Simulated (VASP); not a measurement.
# Si4H3C in VASP: a series of runs

One slab, Si4H3C, is run at these levels: PBE, PBEsol, LDA; tasks: relaxation of the atoms.

All numbers are computed with VASP 6.6.1; they aren't measurements. Logs are shortened: lines on timing, memory, paths and dates and some standing lists are left out, and cuts for length are marked.

**1. Starting point**

The cell holds a slab with vacuum, 16 atoms: a = 3.840 Å, b = 3.840 Å, c = 26.691 Å, α = 90.00°, β = 90.00°, γ = 60.00°.

**2. Relaxation of the atoms, PBE**

INCAR reads:

```
SYSTEM = Si4H3C
PREC = Accurate
ENCUT = 450
EDIFF = 1E-6
ISMEAR = -1
SIGMA = 0.05
LREAL = .FALSE.
LASPH = .TRUE.
NELM = 80
ALGO = Normal
ISIF = 2
LWAVE = .FALSE.
LCHARG = .FALSE.
GGA = PE
IBRION = 2
NSW = 60
EDIFFG = -0.005
```

KPOINTS reads:

```
regular mesh
0
G
  6 6 1
  0 0 0
```

POSCAR reads:

```
Si4H3C
1.0
    3.8402969286      0.0000000000      0.0000000000
    1.9201484643      3.3257946983      0.0000000000
    0.0000000000      0.0000000000     26.6906652639
Si C H
8 2 6
Direct
    0.0000000000      0.0000000000      0.6909031709
    0.3333333333      0.3333333333      0.6615334523
    0.3333333333      0.3333333333      0.5734242965
    0.6666666667      0.6666666667      0.5440545779
    0.6666666667      0.6666666667      0.4559454221
    0.0000000000      0.0000000000      0.4265757035
    0.0000000000      0.0000000000      0.3384665477
    0.3333333333      0.3333333333      0.3090968291
    0.0000000000      0.0000000000      0.7613397816
    0.3333333333      0.3333333333      0.2386602184
    0.1548502078      0.1548502078      0.7752023061
    0.6902995845      0.1548502078      0.7752023061
    0.1548502078      0.6902995845      0.7752023061
    0.1784831256      0.1784831256      0.2247976939
    0.6430337489      0.1784831256      0.2247976939
    0.1784831256      0.6430337489      0.2247976939
```

Potentials or basis: VASP PAW PBE potentials, release 64 (Si, C, H).

On the command line:

```sh
$ cat potpaw_PBE.64/Si/POTCAR potpaw_PBE.64/C/POTCAR potpaw_PBE.64/H/POTCAR > POTCAR
$ mpirun -np 1 vasp_std > vasp.out
```

OUTCAR:

```text
SYSTEM = Si4H3C
   PREC = Accurate
   ENCUT = 450
   EDIFF = 1E-6
   ISMEAR = -1
   LREAL = .FALSE.
   LASPH = .TRUE.
   NELM = 80
   ISIF = 2
   GGA = PE
   IBRION = 2
   NSW = 60
   EDIFFG = -0.005

 ion  position               nearest neighbor table
   1  0.000  0.000  0.691-   9 1.88   2 2.35   2 2.35   2 2.35
   2  0.333  0.333  0.662-   1 2.35   1 2.35   1 2.35   3 2.35
   3  0.333  0.333  0.573-   4 2.35   4 2.35   2 2.35   4 2.35
   4  0.667  0.667  0.544-   3 2.35   3 2.35   5 2.35   3 2.35
   5  0.667  0.667  0.456-   6 2.35   6 2.35   6 2.35   4 2.35
   6  0.000  0.000  0.427-   5 2.35   5 2.35   5 2.35   7 2.35
   7  0.000  0.000  0.338-   8 2.35   8 2.35   8 2.35   6 2.35
   8  0.333  0.333  0.309-  10 1.88   7 2.35   7 2.35   7 2.35
   9  0.000  0.000  0.761-  12 1.09  13 1.09  11 1.09   1 1.88
  10  0.333  0.333  0.239-  14 1.09  15 1.09  16 1.09   8 1.88
  11  0.155  0.155  0.775-   9 1.09
  12  0.690  0.155  0.775-   9 1.09
  13  0.155  0.690  0.775-   9 1.09
  14  0.178  0.178  0.225-  10 1.09
  15  0.643  0.178  0.225-  10 1.09
  16  0.178  0.643  0.225-  10 1.09

  LATTYP: Found a hexagonal cell.
 ALAT       =     3.8402969286
 C/A-ratio  =     6.9501566571

  Lattice vectors:

 A1 = (  -1.9201484643,  -3.3257946983,   0.0000000000)
 A2 = (   3.8402969286,   0.0000000000,   0.0000000000)
 A3 = (   0.0000000000,   0.0000000000,  26.6906652639)

Analysis of symmetry for initial positions (statically):
=====================================================================
 Subroutine PRICEL returns:
 Original cell was already a primitive cell.

 Routine SETGRP: Setting up the symmetry group for a
 hexagonal supercell.

 Subroutine GETGRP returns: Found 12 space group operations
 (whereof  6 operations were pure point group operations)
 out of a pool of 24 trial point group operations.

The static configuration has the point symmetry C_3v.
 The point group associated with its full space group is D_3d.

Analysis of symmetry for dynamics (positions and initial velocities):
=====================================================================
 Subroutine PRICEL returns:
 Original cell was already a primitive cell.

 Routine SETGRP: Setting up the symmetry group for a
 hexagonal supercell.

 Subroutine GETGRP returns: Found 12 space group operations
 (whereof  6 operations were pure point group operations)
 out of a pool of 24 trial point group operations.

The dynamic configuration has the point symmetry C_3v.
 The point group associated with its full space group is D_3d.

 Subroutine INISYM returns: Found 12 space group operations
 (whereof  6 operations are pure point group operations),
 and found     1 'primitive' translations

----------------------------------------------------------------------------------------

                                     Primitive cell

  volume of cell :     340.8942

  direct lattice vectors                    reciprocal lattice vectors
     3.840296929  0.000000000  0.000000000     0.260396531 -0.150340008  0.000000000
     1.920148464  3.325794698  0.000000000     0.000000000  0.300680015  0.000000000
     0.000000000  0.000000000 26.690665264     0.000000000  0.000000000  0.037466282

  length of vectors
     3.840296929  3.840296929 26.690665264     0.300680015  0.300680015  0.037466282

  position of ions in fractional coordinates (direct lattice)
     0.000000000  0.000000000  0.690903171
     0.333333333  0.333333333  0.661533452
     0.333333333  0.333333333  0.573424297
     0.666666667  0.666666667  0.544054578
     0.666666667  0.666666667  0.455945422
     0.000000000  0.000000000  0.426575703
[... 8 lines left out ...]
     0.643033749  0.178483126  0.224797694
     0.178483126  0.643033749  0.224797694

  ion indices of the primitive-cell ions
   primitive index   ion index
                 1           1
                 2           2
                 3           3
                 4           4
                 5           5
                 6           6
[... 8 lines left out ...]
                15          15
[... 48 lines left out ...]
   IALGO  =     38    algorithm
   IMIX   =      4    mixing-type and parameters
     AMIX     =   0.40;   BMIX     =  1.00
     AMIX_MAG =   1.60;   BMIX_MAG =  1.00
  volume/ion in A,a.u.               =      21.31       143.78
  Fermi-wavevector in a.u.,A,eV,Ry     =   0.839694  1.586791  9.593271  0.705086
  Thomas-Fermi vector in A             =   1.953954
   LORBIT       =      0    0 simple, 1 ext, 2 COOP (PROOUT), +10 PAW based schemes
   GGA     = PE    functional components
   LHFCALC =     F    Hartree Fock is set to
   AEXX    =    0.0000 exact exchange contribution
   IVDW    =     0    specifies the selected vdW correction
   LEPSILON=     F    determine dielectric tensor
   LRPA    =     F    only Hartree local field effects (RPA)
 conjugate gradient relaxation of ions
 non-spin polarized calculation
  energy-cutoff  :      450.00
  volume of cell :      340.89
 maximum number of plane-waves:      7449
 NGX is ok and might be reduce to    28
   NGX = 13   NGY = 13   NGZ = 93

--------------------------------------- Ionic step        1  -------------------------------------------

 number of electron      45.9999997 magnetization

 Free energy of the ion-electron system (eV)
  ---------------------------------------------------
  ext. energy  EPLUGINS =         0.00000000
  ---------------------------------------------------
  free energy    TOTEN  =       -83.32702666 eV

  energy without entropy =      -83.32700653  energy(sigma->0) =      -83.32701659

------------------------ aborting loop because EDIFF is reached ----------------------------------------

  FORCE on cell =-STRESS in cart. coord.  units (eV):
  Direction    XX          YY          ZZ          XY          YZ          ZX
  --------------------------------------------------------------------------------------
  -------------------------------------------------------------------------------------
  Total        2.6781345      2.6781345      5.1832736     -0.0000000      0.0000000      0.0000000
  in kB       12.5870317     12.5870317     24.3609980     -0.0000000      0.0000000      0.0000000
  external PRESSURE =      16.5116872 kB  Pullay stress =       0.0000000 kB
[... 131 lines left out ...]
  FREE ENERGIE OF THE ION-ELECTRON SYSTEM (eV)
  ---------------------------------------------------
  free  energy   TOTEN  =       -83.3523555327 eV

  energy  without entropy=      -83.3523364036  energy(sigma->0) =      -83.35234597

[... ionic steps 4 to 24 ...]

--------------------------------------- Ionic step       25  -------------------------------------------

 number of electron      45.9999999 magnetization

------------------------ aborting loop because EDIFF is reached ----------------------------------------

  FORCE on cell =-STRESS in cart. coord.  units (eV):
  Direction    XX          YY          ZZ          XY          YZ          ZX
  --------------------------------------------------------------------------------------
  -------------------------------------------------------------------------------------
  Total        2.4275419      2.4275419     -0.2799039      0.0000000      0.0000000      0.0000000
  in kB       11.4092654     11.4092654     -1.3155273      0.0000000      0.0000000      0.0000000
  external PRESSURE =       7.1676679 kB  Pullay stress =       0.0000000 kB
[... 85 lines left out ...]
  energy  without entropy=      -83.3999976966  energy(sigma->0) =      -83.40000549

--------------------------------------- Ionic step       27  -------------------------------------------

 number of electron      45.9999999 magnetization

 Free energy of the ion-electron system (eV)
  ---------------------------------------------------
  ext. energy  EPLUGINS =         0.00000000
  ---------------------------------------------------
  free energy    TOTEN  =       -83.40001677 eV

  energy without entropy =      -83.40000108  energy(sigma->0) =      -83.40000893

 E-fermi :   1.8829     XC(G=0):  -6.1044

 val. band max:        1.4375744374   @ k =   0.0000   0.0000   0.0000
 cond. band min:       2.3554219048   @ k =   0.5000  -0.0000   0.0000
 fundamental gap:      0.9178474674
 Fermi energy:         1.8828883213

 k-point     1 :       0.0000    0.0000    0.0000
  band No.  band energies     occupation
      1     -12.3844      2.00000
      2     -12.3842      2.00000
      3     -10.2250      2.00000
      4      -9.6805      2.00000
      5      -8.9639      2.00000
      6      -8.3672      2.00000
[... 277 lines left out ...]
  FREE ENERGIE OF THE ION-ELECTRON SYSTEM (eV)
  ---------------------------------------------------
  free  energy   TOTEN  =       -83.4000167745 eV

  energy  without entropy=      -83.4000010821  energy(sigma->0) =      -83.40000893

 reached required accuracy - stopping structural energy minimisation
```

It took 19 min on 1 thread of AMD EPYC 7R13 (Zen 3), shared host; peak memory 0.4 GiB.

What came out:

```yaml
Free_energy: -83.4000 eV
Energy_gained_by_relaxing: 4.6 meV/atom
Ionic_steps: 27
Largest_force_after_relaxing: 0.005 eV/Å
Band_gap_on_the_k_mesh: 0.92 eV, indirect (least direct gap 1.64 eV)
```

Forces in eV/Å, atoms in the order of the input:
```
Si   0.000  0.000 -0.005
Si   0.000  0.000  0.001
Si   0.000  0.000 -0.001
Si   0.000  0.000  0.002
Si   0.000  0.000 -0.002
Si   0.000  0.000  0.001
Si   0.000  0.000 -0.001
Si   0.000  0.000  0.005
C    0.000  0.000 -0.001
C    0.000  0.000  0.001
H    0.000  0.000  0.001
H    0.000  0.000  0.001
H    0.000  0.000  0.001
H    0.000  0.000 -0.001
H    0.000  0.000 -0.001
H    0.000  0.000 -0.001
```

The path:
```csv
step,energy change (eV),largest force (eV/Å),pressure (GPa)
1,0.0000,0.6074,1.65
2,-0.0241,0.4806,1.60
3,-0.0253,0.3401,1.60
4,-0.0413,0.1578,1.34
5,-0.0413,0.1606,1.34
6,-0.0492,0.0905,1.44
7,-0.0499,0.0852,1.48
8,-0.0523,0.0757,1.42
9,-0.0531,0.1052,1.37
10,-0.0554,0.0779,1.32
11,-0.0567,0.1021,1.24
12,-0.0582,0.1104,1.20
13,-0.0608,0.1361,1.06
14,-0.0611,0.1498,0.99
15,-0.0620,0.1427,0.98
16,-0.0644,0.1271,0.95
17,-0.0679,0.1054,0.89
18,-0.0704,0.2082,0.77
19,-0.0720,0.1305,0.75
20,-0.0729,0.0253,0.73
21,-0.0729,0.0269,0.73
22,-0.0729,0.0181,0.72
23,-0.0729,0.0174,0.71
24,-0.0730,0.0099,0.72
25,-0.0730,0.0114,0.72
26,-0.0730,0.0058,0.71
27,-0.0730,0.0049,0.71
```

Final structure:
```
Si C H
1.0
     3.84030    0.00000    0.00000
     1.92015    3.32579    0.00000
     0.00000    0.00000   26.69067
Si C H
8 2 6
Direct
  0.00000 0.00000 0.69289
  0.33333 0.33333 0.66262
  0.33333 0.33333 0.57416
  0.66667 0.66667 0.54429
  0.66667 0.66667 0.45571
  0.00000 0.00000 0.42584
  0.00000 0.00000 0.33738
  0.33333 0.33333 0.30711
  0.00000 0.00000 0.76501
  0.33333 0.33333 0.23499
  0.15324 0.15324 0.78002
  0.69353 0.15324 0.78002
  0.15324 0.69353 0.78002
  0.18010 0.18010 0.21999
  0.63981 0.18010 0.21999
  0.18010 0.63981 0.21999
```

Caveat: the cutoff is under 1.25 times the usual one of these potentials, so pressure, stress and relaxed cells hold a basis-set (Pulay) error. Expect the measured gap to be larger: semilocal functionals such as PBE lack the derivative discontinuity.

**3. Relaxation of the atoms, PBEsol**

INCAR reads:

```
SYSTEM = Si4H3C
PREC     = Accurate       ! precision mode
ENCUT    = 450            ! plane-wave cutoff, eV
EDIFF    = 1E-6           ! SCF threshold, eV
ISMEAR   = -1             ! smearing method
SIGMA    = 0.05           ! smearing width, eV
LREAL    = .False.        ! projectors in reciprocal space
LASPH    = .True.         ! aspherical terms in the spheres
NELM     = 80             ! most SCF steps
ALGO     = Normal         ! electronic algorithm
ISIF     = 2              ! what is computed and relaxed
LWAVE    = .False.        ! write WAVECAR
LCHARG   = .False.        ! write CHGCAR
GGA      = PS             ! functional
IBRION   = 2              ! ionic algorithm
NSW      = 60             ! ionic steps
EDIFFG   = -0.005         ! ionic threshold
```

KPOINTS reads:

```
regular mesh
0
Gamma
  6 6 1
  0 0 0
```

POSCAR is that of step 2.

Potentials or basis: VASP PAW PBE potentials, release 64 (Si, C, H).

On the command line:

```sh
$ cat potpaw_PBE.64/Si/POTCAR potpaw_PBE.64/C/POTCAR potpaw_PBE.64/H/POTCAR > POTCAR
$ mpirun -np 1 vasp_std > vasp.out
```

Run time: 13 min. Hardware: 1 thread of Intel Xeon Platinum 8559C (Emerald Rapids), shared host; peak memory 0.43 GiB.

It converged, with:

```
Free energy                  : -86.1302 eV
Energy gained by relaxing    : 3.0 meV/atom
Ionic steps                  : 27
Largest force after relaxing : 0.004 eV/Å
Band gap on the k mesh       : 0.77 eV, indirect (least direct gap 1.53 eV)
```

Forces in eV/Å, atoms in the order of the input:
```
Si   0.000  0.000  0.004
Si   0.000  0.000  0.002
Si   0.000  0.000 -0.002
Si   0.000  0.000 -0.003
Si   0.000  0.000  0.003
Si   0.000  0.000  0.002
Si   0.000  0.000 -0.002
Si   0.000  0.000 -0.004
C    0.000  0.000  0.000
C    0.000  0.000  0.000
H    0.003  0.002  0.002
H   -0.003  0.002  0.002
H    0.000 -0.003  0.002
H   -0.003 -0.002 -0.002
H    0.003 -0.002 -0.002
H    0.000  0.003 -0.002
```

The path:
| step | energy change (eV) | largest force (eV/Å) | pressure (GPa) |
| --- | --- | --- | --- |
| 1 | 0.0000 | 0.5587 | 0.83 |
| 2 | -0.0272 | 0.1991 | 0.51 |
| 3 | -0.0274 | 0.1981 | 0.48 |
| 4 | -0.0372 | 0.1281 | 0.47 |
| 5 | -0.0385 | 0.1957 | 0.47 |
| 6 | -0.0401 | 0.1590 | 0.64 |
| 7 | -0.0415 | 0.0800 | 0.57 |
| 8 | -0.0428 | 0.0394 | 0.52 |
| 9 | -0.0428 | 0.0496 | 0.51 |
| 10 | -0.0433 | 0.0225 | 0.48 |
| 11 | -0.0434 | 0.0458 | 0.45 |
| 12 | -0.0438 | 0.0392 | 0.43 |
| 13 | -0.0445 | 0.0544 | 0.35 |
| 14 | -0.0447 | 0.0541 | 0.35 |
| 15 | -0.0454 | 0.0532 | 0.34 |
| 16 | -0.0461 | 0.0912 | 0.33 |
| 17 | -0.0454 | 0.2306 | 0.30 |
| 18 | -0.0462 | 0.1288 | 0.32 |
| 19 | -0.0464 | 0.1188 | 0.31 |
| 20 | -0.0470 | 0.0882 | 0.28 |
| 21 | -0.0476 | 0.0275 | 0.22 |
| 22 | -0.0477 | 0.0234 | 0.20 |
| 23 | -0.0477 | 0.0238 | 0.20 |
| 24 | -0.0477 | 0.0157 | 0.20 |
| 25 | -0.0477 | 0.0191 | 0.19 |
| 26 | -0.0477 | 0.0125 | 0.19 |
| 27 | -0.0478 | 0.0042 | 0.19 |

Final structure:
```
Si C H
1.0
     3.84030    0.00000    0.00000
     1.92015    3.32579    0.00000
     0.00000    0.00000   26.69067
Si C H
8 2 6
Direct
  0.00000 0.00000 0.69109
  0.33333 0.33333 0.66128
  0.33333 0.33333 0.57334
  0.66667 0.66667 0.54403
  0.66667 0.66667 0.45597
  0.00000 0.00000 0.42666
  0.00000 0.00000 0.33872
  0.33333 0.33333 0.30891
  0.00000 0.00000 0.76285
  0.33333 0.33333 0.23715
  0.15398 0.15398 0.77787
  0.69205 0.15398 0.77787
  0.15398 0.69205 0.77787
  0.17936 0.17936 0.22213
  0.64129 0.17936 0.22213
  0.17936 0.64129 0.22213
```

Levels at points of the mesh, in eV from the valence-band top:
```csv
k point,band 21,band 22,band 23,band 24,band 25,band 26
"(0.00, 0.00, 0.00)",-0.28,0.00,0.00,1.53,1.55,1.94
"(0.50, 0.00, 0.00)",-1.70,-1.65,-1.26,0.77,1.16,1.31
```

Caveat: the cutoff is under 1.25 times the usual one of these potentials, so pressure, stress and relaxed cells hold a basis-set (Pulay) error; the PAW data sets were made with another functional, which shifts forces and pressure a little.

**4. Relaxation of the atoms, LDA**

INCAR reads:

```
  PREC = Accurate
  ENCUT = 450
  EDIFF = 1E-6
  ISMEAR = -1
  SIGMA = 0.05
  LREAL = F
  LASPH = T
  NELM = 100
  ALGO = Normal
  ISIF = 2
  LWAVE = F
  LCHARG = F
  GGA = CA
  IBRION = 2
  NSW = 40
  EDIFFG = -0.01
```

KPOINTS reads:

```
regular mesh
0
Gamma
  6 6 1
```

POSCAR is that of step 3.

Potentials or basis: VASP PAW LDA potentials, release 64 (Si, C, H).

On the command line:

```sh
$ cat potpaw_LDA.64/Si/POTCAR potpaw_LDA.64/C/POTCAR potpaw_LDA.64/H/POTCAR > POTCAR
$ mpirun -np 1 vasp_std > vasp.out
```

Wall time 4.4 min (1 thread of AMD EPYC 9R45 (Zen 5), shared host); peak memory 0.3 GiB.

The run converged. Its results:

```yaml
Free_energy: -89.6318 eV
Energy_gained_by_relaxing: 2.2 meV/atom
Ionic_steps: 13
Largest_force_after_relaxing: 0.007 eV/Å
Band_gap_on_the_k_mesh: 0.75 eV, indirect (least direct gap 1.47 eV)
```

Forces on the atoms (eV/Å):
```
Si   0.000  0.000  0.000
Si   0.000  0.000 -0.003
Si   0.000  0.000 -0.002
Si   0.000  0.000  0.007
Si   0.000  0.000 -0.007
Si   0.000  0.000  0.002
Si   0.000  0.000  0.003
Si   0.000  0.000  0.000
C    0.000  0.000 -0.006
C    0.000  0.000  0.006
H    0.001  0.001 -0.003
H   -0.001  0.001 -0.003
H    0.000 -0.001 -0.003
H   -0.001 -0.001  0.003
H    0.001 -0.001  0.003
H    0.000  0.001  0.003
```

The path:
| step | energy change (eV) | largest force (eV/Å) | pressure (GPa) |
| --- | --- | --- | --- |
| 1 | 0.0000 | 0.4693 | -0.20 |
| 2 | -0.0224 | 0.1939 | -0.61 |
| 3 | -0.0224 | 0.1919 | -0.60 |
| 4 | -0.0304 | 0.1974 | -0.50 |
| 5 | -0.0304 | 0.1959 | -0.50 |
| 6 | -0.0346 | 0.0940 | -0.46 |
| 7 | -0.0346 | 0.0948 | -0.47 |
| 8 | -0.0355 | 0.0238 | -0.46 |
| 9 | -0.0355 | 0.0293 | -0.46 |
| 10 | -0.0357 | 0.0261 | -0.50 |
| 11 | -0.0357 | 0.0239 | -0.49 |
| 12 | -0.0357 | 0.0255 | -0.49 |
| 13 | -0.0357 | 0.0068 | -0.49 |

Final structure:
```
Si C H
1.0
     3.84030    0.00000    0.00000
     1.92015    3.32579    0.00000
     0.00000    0.00000   26.69067
Si C H
8 2 6
Direct
  0.00000 0.00000 0.68963
  0.33333 0.33333 0.66028
  0.33333 0.33333 0.57272
  0.66667 0.66667 0.54382
  0.66667 0.66667 0.45618
  0.00000 0.00000 0.42728
  0.00000 0.00000 0.33972
  0.33333 0.33333 0.31037
  0.00000 0.00000 0.76093
  0.33333 0.33333 0.23907
  0.15422 0.15422 0.77599
  0.69156 0.15422 0.77599
  0.15422 0.69156 0.77599
  0.17911 0.17912 0.22401
  0.64177 0.17912 0.22401
  0.17911 0.64177 0.22401
```

Levels at points of the mesh, in eV from the valence-band top:
```csv
k point,band 20,band 21,band 22,band 23,band 24,band 25,band 26,band 27
"(0.00, 0.00, 0.00)",-0.29,-0.29,0.00,0.00,1.47,1.50,1.89,2.29
"(0.50, 0.00, 0.00)",-2.20,-1.66,-1.64,-1.23,0.75,1.13,1.37,1.71
```

Caveat: the cutoff is under 1.25 times the usual one of these potentials, so pressure, stress and relaxed cells hold a basis-set (Pulay) error.

**5. Overview**

| level | potentials or basis | gap on the mesh (eV) |
| --- | --- | --- |
| PBE | VASP PAW PBE potentials, release 64 (Si, C, H) | 0.92 |
| PBEsol | VASP PAW PBE potentials, release 64 (Si, C, H) | 0.77 |
| LDA | VASP PAW LDA potentials, release 64 (Si, C, H) | 0.75 |

Alike in all rows: task relaxation of the atoms; no spin polarisation; cell atoms relaxed; k mesh 6 × 6 × 1; cutoff (eV) 450; smearing fermi-dirac 0.05 eV.

Caveats: the cutoff is under 1.25 times the usual one of these potentials, so pressure, stress and relaxed cells hold a basis-set (Pulay) error; the PAW data sets were made with another functional, which shifts forces and pressure a little (some runs).

Absolute energies hang on the potentials; compare differences alone.
